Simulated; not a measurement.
MoTe₂, 3R-MoS2 type, relaxed with r2SCAN+rVV10, was run under altered settings. All numbers are computed, without spin polarisation but where a row says otherwise.

```xyz
3
Lattice="1.7734 1.0239 7.1041 -1.7734 1.0239 7.1041 0.0000 -2.0478 7.1041" Properties=species:S:1:pos:R:3 pbc="T T T"
Mo    0.0000    0.0000   -0.0008
Te    0.0000    0.0000    8.8963
Te    0.0000    0.0000    5.3128
```

The base run's other keys:
```yaml
kpoints:
  mp_grid: { grid: [6, 6, 6] }
hamiltonian:
  xc: pbe
scf:
  occupations: { method: fixed }
  n_extra_bands: 4
```

It takes 7 iterations with 1493 plane waves at 420 eV and 32 k points, and leaves a mean stress of +1.93 GPa. The gap over this mesh is 0.900 eV. It ran on 4 threads of Arm Neoverse V2, with other jobs on the host.

Outcomes, with energy and stress as changes against the base:

| setting | outcome | ΔF (meV/atom) | Δ mean stress (GPa) | gap on the mesh (eV) | iterations | wall time |
| --- | --- | --- | --- | --- | --- | --- |
| kpoints.mp_grid.grid: [4, 4, 4] | converged | -18.0 | -0.19 | 0.984 | 8 | 0.79 s |
| crystal.symmetry.detect: false | converged | 0.0 | 0.00 | 0.900 | 7 | 4.6 s |
| scf.convergence.dr2_threshold: 1e-12 | converged | 0.0 | 0.00 | 0.900 | 12 | 1.9 s |
| scf.mixing.ndim: 30 | converged | 0.0 | 0.00 | 0.900 | 7 | 1.6 s |
| accuracy: low | converged | 0.0 | 0.00 | 0.900 | 7 | 1.5 s |
| hamiltonian.xc: r2scan (cutoff then 500 eV) | converged | – | -0.75 | 0.985 | 7 | 3.9 s |
| scf.occupations: cold 0.05 | converged | 0.0 | 0.00 | 0.900 | 7 | 1.5 s |
| basis.ecutwfc: 500 | converged | -0.9 | -0.01 | 0.900 | 7 | 1.9 s |
| scf.occupations: cold 0.2 (narrowed to 0.13 eV by the program) | converged | 0.0 | 0.00 | 0.900 | 10 | 2 s |
| scf.occupations: fermi_dirac 0.5 | converged | -153 | +1.97 | 0.918 | 6 | 1.8 s |
| scf.occupations: methfessel_paxton 0.2 | converged | 0.0 | 0.00 | 0.900 | 7 | 1.4 s |
| scf.mixing.preconditioner: resta | converged | 0.0 | 0.00 | 0.900 | 7 | 1.5 s |
| scf.occupations: methfessel_paxton 0.5 | converged | +4.4 | -0.09 | 0.899 | 7 | 1.4 s |
| scf.mixing.beta: -0.3 | refused | – | – | – | – | 0.02 s |

A dash marks a value that wasn't obtained or can't be compared. Stress is positive in compression. The base took 1.5 s.

- kpoints.mp_grid.grid: [4, 4, 4]. The free energy moves by -18.0 meV an atom, the mean stress by -0.19 GPa and the gap on the mesh by +0.084 eV (to 0.984). The gap changes mostly because other points are sampled; a mesh that misses a band edge overestimates it. The mesh is too coarse.
- hamiltonian.xc: r2scan. The cutoff follows the functional, from 420 to 500 eV. The mean stress moves by -0.75 GPa and the gap on the mesh by +0.085 eV (to 0.985). It's another functional on the same cell, so totals aren't comparable.
- scf.occupations: fermi_dirac 0.5. The free energy moves by -153 meV an atom, the mean stress by +1.97 GPa and the gap on the mesh by +0.018 eV (to 0.918). The term −TS is -465 meV an atom. A width of 0.5 eV moves electrons across a gap of 0.90 eV: this is no longer the ground state.
- scf.occupations: methfessel_paxton 0.5. The free energy moves by +4.4 meV an atom, the mean stress by -0.09 GPa and the gap on the mesh by -0.001 eV (to 0.899). The term −TS is +21 meV an atom, of a sign that arises since this scheme's broadening is partly negative. A width of 0.5 eV moves electrons across a gap of 0.90 eV: this is no longer the ground state.
- scf.mixing.beta: -0.3. It is rejected at once. Error: invalid value for `scf.mixing.beta`: must be finite and in (0, 1]; got -0.3

Within 1 meV an atom, 0.1 GPa and 0.005 eV of the base stay: crystal.symmetry.detect: false; scf.convergence.dr2_threshold: 1e-12; scf.mixing.ndim: 30; accuracy: low; scf.occupations: cold 0.05; basis.ecutwfc: 500; scf.occupations: cold 0.2; scf.occupations: methfessel_paxton 0.2; scf.mixing.preconditioner: resta.

Spin-orbit coupling is left out, which matters wherever the heavy atoms make up the band edges.
